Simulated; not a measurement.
**Two states of CrBrO**

```
Cr O Br
1.0
     3.73728    0.01348    0.02800
     0.01128    3.12022   -0.01777
     0.06059   -0.04598    8.07252
Cr O Br
2 2 2
Cartesian
  0.8136 0.6835 0.9433
  2.4528 2.2570 7.1067
  0.8961 2.3669 7.6384
  2.7068 0.6056 0.3850
  0.8870 2.2137 2.5436
  2.7766 0.8501 5.5991
```

Level: r2SCAN, with U_eff = 3.34 eV on Cr d (all-electron-ortho-atomic projectors); 500 eV; 5×6×3 (shifted by 0.5, 0.5, 0.5 steps) mesh; fermi-dirac occupations (width 0.1 eV); the program, fixed geometry.

State A: Cr1 up, Cr2 up (collinear spin). State B: Cr1 up, Cr2 down (collinear spin).

Task: Which state is lower, and how do they differ?

Result: State A is lower by 3.4 meV an atom at zero smearing.

```json
{"state": "A", "free energy (meV/atom)": "0.0", "largest moment in a small sphere (μB)": "2.46", "net moment (μB/cell)": "6.00", "gap on mesh (eV)": "1.80", "pressure (GPa)": "30.2", "largest force (eV/Å)": "8.72"}
{"state": "B", "free energy (meV/atom)": "3.4", "largest moment in a small sphere (μB)": "2.39", "net moment (μB/cell)": "0.00", "gap on mesh (eV)": "2.02", "pressure (GPa)": "29.9", "largest force (eV/Å)": "8.67"}
```

Origin: a strained cell with displaced atoms, so it need not be a known compound. Caveats: an odd or shifted mesh can miss the band edges, so this level's true gap may be smaller; atoms or cell far from equilibrium.

Cost: of two timed runs behind this (inputs of 6 atoms), the shorter took 87 s of wall time and the longer 2.7 min, on one thread (processor not recorded). The program was a development build.
